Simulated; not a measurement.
Space group P-3m1 (No. 164). a = 3.548 Å, b = 3.548 Å, c = 5.599 Å, α = 90.00°, β = 90.00°, γ = 120.00°
```
atom  site  symmetry       x       y       z
  Zr    2d       3m.  0.3333  0.6667  0.2767
   S    1a      -3m.  0.0000  0.0000  0.0000
```

Equation of state of this Zr$_{2}$S structure (not necessarily the ground state), with shape and atoms relaxed at each volume where symmetry leaves them free. It has no gap at any of these volumes. These are results of DFT PBE, scalar-relativistic, plane waves, PAW, not measurements.

Plane waves to 420 eV, a k mesh through Γ of 18×18×8 on the computed 3-atom cell and Gaussian smearing (0.10 eV); no spin polarisation.

```tsv
V (Å³/atom)	E − E(largest V) (meV/atom)	P (GPa)
18.517	6.54	13.36
19.127	-34.44	8.25
19.738	-57.32	3.82
20.348	-64.49	-0.01
20.959	-58.05	-3.33
21.569	-39.82	-6.19
22.383	0.00	-9.38
```

Task: Fit a third-order Birch–Murnaghan equation, E = E0 + (9V0B0/16)·[(x − 1)³B0' + (x − 1)²(6 − 4x)] with x = (V0/V)^(2/3), to E(V).

Result: V0 = 20.35 Å³/atom, B0 = 119 GPa, B0' = 3.8.

The cell was found from a structure generator's guess, not taken from experiment.

Timing: one of the runs behind this, the PBE cell relaxation (3 atoms in its input), took 1.9 min of wall time on one thread of Arm Neoverse V2, with a peak memory of 0.54 GiB. The host was shared with other jobs. The program was a development build.
